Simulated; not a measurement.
# AgI: the band gap up the ladder of functionals

The task here is to estimate one member of a computed series from the others.

Program: an electronic-structure code. PAW datasets, plane waves. The values are computed, spin-unpolarised, and not measurements.

### The system as given

The cell was relaxed beforehand with r2SCAN.

Space group F-43m (No. 216), cubic; conventional cell a = 6.577 Å, 35.57 Å³ an atom. Around Ag lie 4 I at 2.85 Å; around I lie 4 Ag at 2.85 Å.

Structure file:

Space group F-43m (No. 216). a = 6.577 Å, b = 6.577 Å, c = 6.577 Å, α = 90.00°, β = 90.00°, γ = 90.00°
```tsv
atom	site	symmetry	x	y	z
Ag	4a	-43m	0.0000	0.0000	0.0000
I	4d	-43m	0.2500	0.2500	0.7500
```

Set-up of the first run:

Input file input.yaml:

```yaml
crystal:
  lattice:
    - [0.0, 3.2885749257, 3.2885749257]
    - [3.2885749257, 0.0, 3.2885749257]
    - [3.2885749257, 3.2885749257, 0.0]
  atoms:
    - { symbol: Ag, position: [0.0, 0.0, 0.0] }
    - { symbol: I, position: [0.25, 0.25, 0.25] }
kpoints:
  mp_grid: { grid: [6, 6, 6] }
  band_path:
    path:
      - [[0.0, 0.0, 0.0], [-0.5, -0.5, -4.105953548992e-34], [-0.375, -0.375, 0.25]]
      - [[-0.375, -3.127450091709e-19, 0.375], [0.0, 0.0, 0.0], [-2.084966727806e-19, -2.084966727806e-19, 0.5], [-0.5, -0.25, 0.25], [-0.5, -0.5, -4.105953548992e-34]]
    npoints: 10
hamiltonian:
  xc: pbe
scf:
  occupations: { method: fermi_dirac, width: 0.02 }
  n_extra_bands: 4
output:
  forces: true
  stress: true
  eigenvalues: true
```

Launch:

```
$ dft run input.yaml --threads 2 --pin off --max-ram 2211MiB --backend cpu --events-out ev --progress --plain --runs-dir out
```

Steps of the session up to this table: Band structure with PBE; r2SCAN at the same geometry; Single point with HSE06; PBE+SOC at the same geometry; PBE0 at the same geometry.

One of the session's tables, all rows but one given; the rest of the session is left out.

```
  level  gap (eV)
    PBE      1.34
 r2SCAN         ?
  HSE06      2.51
PBE+SOC      1.12
   PBE0      3.18
```

Q: Estimate the row for r2SCAN from the others.

The run gave: gap (eV): 1.82. In the column «gap (eV)» it lies between PBE (1.34) and HSE06 (2.51).

Meshes: PBE 6×6×6, r2SCAN 6×6×6, HSE06 4×4×4, PBE+SOC 6×6×6, PBE0 4×4×4

The gap runs from 1.12 eV (PBE+SOC) to 3.18 eV (PBE0). PBE reaches 53 % of the HSE06 value, and r2SCAN 73 %. PBE0 lies 0.68 eV above HSE06, which differs from it by screening the long-range exchange.

To keep in mind: Warnings in the runs' records: stress scf threshold loose, stress exchange threshold loose.

Run times: 5 timed runs behind this (inputs of 2 atoms) took 4 to 34 s of wall time each (median 11 s), on 2 threads of Arm Neoverse V1. For example: PBE band structure, 4 s; r2SCAN single point, 4.6 s; HSE06 single point, 34 s; PBE0 single point, 34 s. The times give a sense of scale, and aren't a controlled comparison. The hosts were shared, so the times are rough. The program was a development build.
